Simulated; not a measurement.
Start of a relaxation of Cd₃S₂:

```yaml
crystal:
  lattice:
    - [4.46207, 0.00000, 0.00000]
    - [-2.23103, 3.86426, 0.00000]
    - [0.00000, 0.00000, 6.76266]
  atoms:
    - { symbol: Cd, position: [0.50000, 0.00000, 0.00000] }
    - { symbol: Cd, position: [0.00000, 0.50000, 0.00000] }
    - { symbol: Cd, position: [0.50000, 0.50000, 0.00000] }
    - { symbol: S, position: [0.00000, 0.00000, 0.19865] }
    - { symbol: S, position: [0.00000, 0.00000, 0.80135] }
```

These are results of DFT PBE, scalar-relativistic, plane waves, PAW, not measurements. Cutoff 420 eV, Gaussian smearing, Γ-centred meshes. Cell and atoms relax first on a coarse mesh and then on a finer one. In between, the cell is made exact in the group found at 0.06 Å. In metals the finer mesh still leaves noise of several meV/atom or more. The steps can't lower the symmetry of their start. No spin polarisation.

A guess keeps its type if space group and coordination stay and the shape of the cell changes little (axis ratios within about 15 %, angles within 6°); the volume may change.

Problem. Will the relaxed cell still be of the starting type?

Solution. It doesn't keep its type. The symmetry stays P6/mmm (No. 191). The volume per atom grows by 22.8 %, from 23.3 to 28.6 Å³. The shortest distance goes from 2.23 Å (Cd–Cd) to 2.09 Å (S–S). The ratio c/a of the conventional cell changes by a factor of 0.61. Counting neighbours within 15 % of an atom's shortest distance, the start has Cd 4, S 7 and the end Cd 8, S 1. In detail, at the end around Cd lie 4 Cd at 2.82 Å and 4 S at 3.22 Å; around S lie 1 S at 2.09 Å, 1 S at 3.12 Å and 6 Cd at 3.22 Å.

```cif
data_structure
_symmetry_space_group_name_H-M 'P6/mmm'
_symmetry_Int_Tables_number 191
_cell_length_a 5.6311
_cell_length_b 5.6311
_cell_length_c 5.2148
_cell_angle_alpha 90.000
_cell_angle_beta 90.000
_cell_angle_gamma 120.000
_cell_volume 143.20
loop_
_atom_site_label
_atom_site_type_symbol
_atom_site_symmetry_multiplicity
_atom_site_Wyckoff_symbol
_atom_site_fract_x
_atom_site_fract_y
_atom_site_fract_z
_atom_site_occupancy
Cd1 Cd 3 f 0.50000 0.00000 0.00000 1
S1 S 2 e 0.00000 0.00000 0.29952 1
```

The zero of energy is the elements' standard structures at the same level; no fitted shifts are applied.

Problem. At what energy does it end?

Solution. +0.03 eV/atom. The separate elements lie lower, so it is unstable against them.

The last run used a 12×12×8 mesh (in the run's order of axes) for its 5-atom cell and Gaussian smearing of 0.10 eV. The k mesh leaves some 4 meV/atom of noise in the energy of each metallic cell. The reference form of S is held partly by dispersion forces, which this level lacks. Symmetry constrained the relaxation, so the result can be a saddle point. Another cell of Cd3S2 relaxed alike, in P-3m1, lies 0.34 eV/atom lower, so this cell isn't the stable form at this level.

Wall-clock times with 5 atoms in the input, where recorded: PBE single point, 4.2 s; PBE cell relaxation (3 runs), 82 s to 2.2 min each. They ran on one thread of Intel Xeon Platinum 8488C (Sapphire Rapids). Launch command: `dft run input.yaml --threads 1 --pin off --max-ram 2560MiB --backend cpu --events-out ev --progress --plain --runs-dir out`. This isn't a like-for-like benchmark. The hosts were shared with other jobs. The program was a development build.
